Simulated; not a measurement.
**Structures of MoC2: which is lowest?**

Plane-wave DFT with scalar-relativistic PAW potentials, cutoff 420 eV, Γ-centred meshes chosen by cell and gap, Gaussian smearing with energies taken to zero width. Every cell was relaxed (cell and atoms) in a run of its own, within the symmetry of its start. Functional: PBE.

Relaxed structures (starts from databases or built by putting these elements on another compound's sites):
A. P6/mmm, 3 atoms in the computed cell, a = 2.514 Å, c = 9.508 Å; sites (symmetry × multiplicity) Mo 6/mmm × 1, C -6m2 × 2; start: built
B. I4/mmm, 3 atoms in the computed cell, a = 3.089 Å, c = 5.864 Å; sites (symmetry × multiplicity) Mo 4/mmm × 2, C 4mm × 4; start: built

**Question.** Rank them by energy. Could pressure change the order?

**Answer.**
```tsv
structure	group	E − E(lowest) (meV/atom)	V (Å³/atom)	gap on mesh (eV)
A	P6/mmm	0.0	17.35	0.00
B	I4/mmm	127	9.33	0.00
```

A is lowest, 127 meV/atom under B. B is denser by 8.02 Å³/atom, so pressure favours it: ΔE/ΔV, with ΔE in eV and 1 eV/Å³ = 160.2 GPa, gives about 2.5 GPa for equal enthalpy if both cells were rigid, a rough figure since the two compress differently. Without a dispersion term the weakly bound lowest cell is too large, so ΔV and this pressure are artefacts in part: a slight pressure closes the gap between layers first. Other structures may lie lower than all of these, and vibrations aren't counted.

Run times: of two timed runs behind this (PBE cell relaxation; inputs of 3 atoms), the shorter took 74 s of wall time and the longer 81 s, on one thread (processor not recorded). The program was a development build.
